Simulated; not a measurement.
All numbers below come from DFT PBE, scalar-relativistic, plane waves, PAW. All cells share a 420 eV cutoff and Γ-centred k meshes spaced about 0.3 Å⁻¹ or finer (0.25 for metals, 2π included). Collinear spin in cells that started with moments and kept them past the coarse steps, no spin elsewhere.

All energies are static (0 K, no zero-point motion). All come from trial cells, and lower structures may exist.

Problem. Order these relaxed structures of Ba₂RuO₄ by energy, lowest first, with the energy over the lowest of them.
A.

Space group I4/mmm (No. 139). a = 6.084 Å, b = 6.084 Å, c = 7.307 Å, α = 90.00°, β = 90.00°, γ = 90.00°
| atom | site | symmetry | x | y | z |
| --- | --- | --- | --- | --- | --- |
| Ba | 4d | -4m2 | 0.0000 | 0.5000 | 0.2500 |
| Ru | 2a | 4/mmm | 0.0000 | 0.0000 | 0.0000 |
| O | 8h | m.2m | 0.2196 | 0.2196 | 0.0000 |

B.

Space group I4/mmm (No. 139). a = 3.998 Å, b = 3.998 Å, c = 13.519 Å, α = 90.00°, β = 90.00°, γ = 90.00°
```json
{"atom": "Ba", "site": "4e", "symmetry": "4mm", "x": "0.5000", "y": "0.5000", "z": "0.1454"}
{"atom": "Ru", "site": "2a", "symmetry": "4/mmm", "x": "0.0000", "y": "0.0000", "z": "0.0000"}
{"atom": "O", "site": "4c", "symmetry": "mmm.", "x": "0.0000", "y": "0.5000", "z": "0.0000"}
{"atom": "O", "site": "4e", "symmetry": "4mm", "x": "0.0000", "y": "0.0000", "z": "0.1541"}
```

Solution. B (0 meV/atom), A (100 meV/atom). Forms: B K2NiF4 type, I4/mmm, moments up to 0.6 μB; A I4/mmm, moments up to 0.9 μB. Counting O atoms around Ba and Ru (those within 1.25 times the shortest such distance or 1.15 times the sum of covalent radii): B has Ba 9, Ru 6; A has Ba 8, Ru 4.

The magnetic state reached may not be the lowest. Cells relaxed within their symmetry can be saddle points. Some structure types and database cells were kept out of the candidates from the start, so a known form may be missing.

Cost: 4 of the runs behind this (PBE cell relaxation; inputs of 7 atoms) needed 15 s to 5.6 min of wall time each, on one thread of Intel Xeon 6975P-C (Granite Rapids). Launch command: `dft run input.yaml --threads 1 --pin off --max-ram 2560MiB --backend cpu --events-out ev --progress --plain --runs-dir out`. The hosts were shared, so the times are rough. The program was a development build.
